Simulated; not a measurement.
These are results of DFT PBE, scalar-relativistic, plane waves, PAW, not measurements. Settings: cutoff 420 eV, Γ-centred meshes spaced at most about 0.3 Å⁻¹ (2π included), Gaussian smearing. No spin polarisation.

Energies over the elements count from the elements' standard structures at the same level (Cl₂ as a molecule), with no fitted energy shifts.

These are static total energies at zero pressure. Larger cells and other orderings weren't all tried, so the list isn't exhaustive. Kohn–Sham gaps at this level usually fall short of measured ones.

A search for SrCl2 gave 7 distinct relaxed structures, 1 of them from databases. Coordination counts Cl atoms around Sr (those within 1.25 times the shortest such distance or 1.15 times the sum of covalent radii).

Q: Which structure of SrCl2 came out lowest?

A: The one with the fluorite type, space group Fm-3m (No. 225), reached from: a cell as deposited in COD. It has a = 7.039 Å, 29.1 Å³/atom, a gap of 5.24 eV on the mesh. Around Sr lie 8 Cl at 3.05 Å; around Cl lie 4 Sr at 3.05 Å and 6 Cl at 3.52 Å. Its energy over the elements is −2.541 eV/atom. It is a structure that the Crystallography Open Database (COD) lists.

```cif
data_structure
_symmetry_space_group_name_H-M 'Fm-3m'
_symmetry_Int_Tables_number 225
_cell_length_a 7.0393
_cell_length_b 7.0393
_cell_length_c 7.0393
_cell_angle_alpha 90.000
_cell_angle_beta 90.000
_cell_angle_gamma 90.000
_cell_volume 348.81
loop_
_atom_site_label
_atom_site_type_symbol
_atom_site_symmetry_multiplicity
_atom_site_Wyckoff_symbol
_atom_site_fract_x
_atom_site_fract_y
_atom_site_fract_z
_atom_site_occupancy
Sr1 Sr 4 b 0.50000 0.00000 0.00000 1
Cl1 Cl 8 c 0.25000 0.75000 0.75000 1
```

Q: How much higher is the P4/mmm structure with 29.3 Å³/atom and coordination Sr 8 (reached from: random cell with space group Ama2)?

A: 163 meV/atom. Its gap on the mesh is 2.99 eV.

Q: How much higher is the P-3m1 structure with 37.4 Å³/atom and coordination Sr 6 (reached from: BaSn2 type (P-3m1))?

A: 47 meV/atom. It has the cadmium iodide type. Its gap on the mesh is 5.34 eV.

Some structure types and database cells were kept out of the candidates from the start, so a known form may be missing.
